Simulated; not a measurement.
An ordered 8-atom cell of Al3BSb4 on the zincblende lattice, 8 atoms and 72 valence electrons in a cell of about 211 Å³, was run 7 times, each time on 4 threads of Arm Neoverse V2, on a shared host.

| run | k mesh | irreducible k | cutoff (eV) | plane waves | bands | SCF iterations | wall time | peak host memory (GiB) |
| --- | --- | --- | --- | --- | --- | --- | --- | --- |
| relaxation, PBE | 6×6×6 | 30 | 420 | 4179 | 44 | 50 | 37 s | 0.59 |
| relaxation, r2SCAN | 6×6×6 | 30 | 500 | 5373 | 44 | 30 | ? | ? |
| bands, PBE | 6×6×6 | 30 | 420 | 4111 | 42 | 7 | 16 s | 0.85 |
| single point, r2SCAN | 6×6×6 | 30 | 500 | 5373 | 42 | 7 | ? | ? |
| single point, HSE06 | 4×4×4 | 13 | 420 | 4111 | 42 | 18 | ? | ? |
| single point, PBE+SOC | 6×6×6 | 30 | 420 | 4111 | 84 | 9 | 72 s | 2.2 |
| single point, PBE0 | 4×4×4 | 13 | 420 | 4111 | 42 | 19 | 3.1 min | 3.9 |

Question: Estimate the missing times and memories.

Answer:
```csv
run,wall time,peak host memory (GiB)
"single point, r2SCAN",15 s,1.1
"relaxation, r2SCAN",58 s,1.1
"single point, HSE06",3.1 min,3.9
```

Only the levels marked +SOC include spin-orbit coupling.
